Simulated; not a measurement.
Method: DFT PBE, scalar-relativistic, plane waves, PAW. Several structures of Bi3O were relaxed, and the powder pattern of one of them was computed from 10° to 70° in 2θ (λ = 1.5406 Å; lines under 1 % are left out).

Cu Kα1 powder pattern (kinematic, no thermal factors).
2θ (°) (relative intensity): 17.85 (40), 25.35 (25), 31.18 (100), 36.16 (57), 40.60 (20), 44.68 (12), 52.06 (41), 55.49 (10), 58.77 (5), 61.95 (45), 65.03 (14), 68.04 (4)

**Question.** Which structure gives it?
A.

Space group R3:H (No. 146). a = 7.306 Å, b = 7.306 Å, c = 8.053 Å, α = 90.00°, β = 90.00°, γ = 120.00°
| atom | site | symmetry | x | y | z |
| --- | --- | --- | --- | --- | --- |
| Bi | 9b | 1 | 0.6477 | 0.7881 | 0.3867 |
| O | 3a | 3. | 0.0000 | 0.0000 | 0.3397 |

B.

Space group Pm-3m (No. 221). a = 4.964 Å, b = 4.964 Å, c = 4.964 Å, α = 90.00°, β = 90.00°, γ = 90.00°
```json
{"atom": "Bi", "site": "3c", "symmetry": "4/mm.m", "x": "0.0000", "y": "0.5000", "z": "0.5000"}
{"atom": "O", "site": "1b", "symmetry": "m-3m", "x": "0.5000", "y": "0.5000", "z": "0.5000"}
```

C.

Space group P6/mmm (No. 191). a = 5.390 Å, b = 5.390 Å, c = 4.506 Å, α = 90.00°, β = 90.00°, γ = 120.00°
```
atom  site  symmetry       x       y       z
  Bi    2d      -6m2  0.3333  0.6667  0.5000
  Bi    1a     6/mmm  0.0000  0.0000  0.0000
   O    1b     6/mmm  0.0000  0.0000  0.5000
```

**Answer.** B. Its strongest line, at 2θ = 31.18°, has d = λ/(2 sin θ) = 2.866 Å and is the (1 1 1) reflection of the conventional Pm-3m cell with a = 4.964 Å. The others have their strongest lines at 30.3° (A); 27.5° (C).

The cells needn't be stable.
